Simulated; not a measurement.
input.yaml

```yaml
crystal:
  lattice:
    - [2.5040928132, 0.0, 0.0]
    - [-1.2520464066, 2.1686079897, 0.0]
    - [0.0, 0.0, 4.5623438725]
  atoms:
    - { symbol: V, position: [0.3333333333, 0.6666666667, 0.25] }
    - { symbol: V, position: [0.6666666667, 0.3333333333, 0.75] }
hamiltonian:
  xc: lda
  pseudopotentials:
    kind: paw
    paw:
      V: "pseudopotentials/V.paw"
basis:
  ecutwfc: 420
  fft_grid_basis: typed
kpoints:
  mp_grid: { grid: [16, 16, 8], shift: [0, 0, 0] }
magnetization:
  spin_polarized: false
scf:
  occupations: { method: fermi_dirac, width: 0.1 }
  lower_state_search: "off"
output:
  stress: true
```

Output

```
Warning: the record states the generating functional pbe (its physics header spells it `PBE`), which answers neither for hamiltonian.xc's functional nor for the lda family's — results may be inconsistent (PPs are generated against a specific XC)
Engine: dft, x86_64-unknown-linux-gnu
Pseudopotentials: kind: paw
Pseudopotential: V, paw, valence charge 13, recommended cutoff 420 eV (normal) 
Functional definition: SPW92
  exchange = slater_x
  correlation = pw_c
Crystal: 2 atoms, lattice volume = 24.775 Å³
Basis set: ecut = 420 eV, 489 PW (Γ)
Bands: 17, of which v1, the nominal top of the filled ones, is band 13 counted from 1 (12 counted from 0)
Symmetry: 24 space group operations
Space group: P63/mmc (ITA 194), of the structure as read, at distance tolerance 2.9e-5 Å
k-points: 150 of 2048
Non-local potential: V, projectors of the file, l = 0: 3, l = 1: 2, l = 2: 3, l = 3: 1
PAW form: soft (Blöchl's): semilocal exchange-correlation on the pseudo side does not see the compensation charge
PAW frozen core: V, regenerated for the run's functional, and the local potential with it (the file was generated under x = pbe(κ = 0.804, μ = 0.2195149727645171), c = pbe(β = 0.06672455060314922))
PAW one-centre angular grid: V, 590 points (default); XC on 64 Gauss nodes
Initial density: superposition of atomic densities (neutral atoms: chi_scale 0, normalization atom), corrected by the library's trained network
Initial wavefunctions: pseudopotential atomic-orbital guess
Functional: x = slater, c = lda
SCF iter   1: F=—  HF=-5720.385672 eV  |F-HF|=—  |Δ(HF+E_count)|=         —  Δρ=6.86e-3  dr2=5.84e-3  ethr=1.77e-3  ⟨swp⟩=4.0  Hψ=9397  notcnv=0
SCF iter   2: F=—  HF=-5720.384986 eV  |F-HF|=—  |Δ(HF+E_count)|=   6.86e-4  Δρ=4.20e-3  dr2=2.44e-3  ethr=2.25e-5  ⟨swp⟩=1.0  Hψ=3750  notcnv=0
SCF iter   3: F=—  HF=-5720.384521 eV  |F-HF|=—  |Δ(HF+E_count)|=   4.65e-4  Δρ=4.34e-4  dr2=2.76e-5  ethr=9.40e-6  ⟨swp⟩=2.0  Hψ=3179  notcnv=0
SCF iter   4: F=—  HF=-5720.384508 eV  |F-HF|=—  |Δ(HF+E_count)|=   1.29e-5  Δρ=1.25e-4  dr2=3.06e-6  ethr=1.06e-7  ⟨swp⟩=2.3  Hψ=4472  notcnv=0
SCF iter   5: F=—  HF=-5720.384507 eV  |F-HF|=—  |Δ(HF+E_count)|=   8.75e-7  Δρ=3.53e-5  dr2=2.60e-7  ethr=1.18e-8  ⟨swp⟩=2.8  Hψ=4616  notcnv=0
SCF iter   6: F=-5720.384507 eV  HF=-5720.384507 eV  |F-HF|=4.96e-9  |Δ(HF+E_count)|=   8.13e-8  Δρ=6.56e-6  dr2=8.76e-9  ethr=3.85e-10  ⟨swp⟩=3.4  Hψ=7297  notcnv=0
SCF 1 converged in 6 iterations: F = -5720.384507 eV  dr2 = 8.76e-9
SCF converged after 6 iterations
Free energy (F): -5720.384507 eV
Harris-Foulkes:  -5720.384507 eV  (|F-HF|=4.96e-9)
Internal energy: -5720.284230 eV  (E = F + TS)
E sigma→0 (E₀):  -5720.334369 eV
Entropy (-TS):   -0.100277 eV (-50.138 meV/atom)
Fermi energy:    18.243002 eV
--- Per-component energies (eV) ---
  E_band       = -245.451327
  E_kinetic    = 678.443910
  E_local      = -1692.961883  (includes V_loc(G=0)·N_el)
  E_nonlocal   = -79.393728
  E_hartree    = 790.282638
  E_xc         = -260.429158
  E_vxc        = -332.080825  (∫ρ·V_xc dr)
  E_paw        = -2124.955459  (= ΣΔE_a)
  E_vpaw       = -400.021402  (= ΣTr[D̂ρ^β])
  E_aug_tail   = 0.000513  (compensation charges beyond the density's cutoff)
  E_ewald      = -3031.963363
  E_core_change = 0.692300  (= ΣΔE_core)
  E_smearing   = -0.100277  (= −TS)
  E_closure    = -0.000000  (closes the sum)
  Σ components = -5720.384507   (vs F -5720.384507, Δ=0.00e0)
--- Stress (GPa, compression-positive) ---
        8.727400       0.000000       0.000000
        0.000000       8.727400       0.000000
        0.000000       0.000000       8.841829
  P = ⅓ Tr σ = 8.7655 GPa (87.655 kbar)
```

The run behind this (2 atoms in its input) took 1.6 s (wall time) on 2 threads of Intel Xeon Platinum 8488C (Sapphire Rapids). The host was shared with other jobs. The program was a development build.
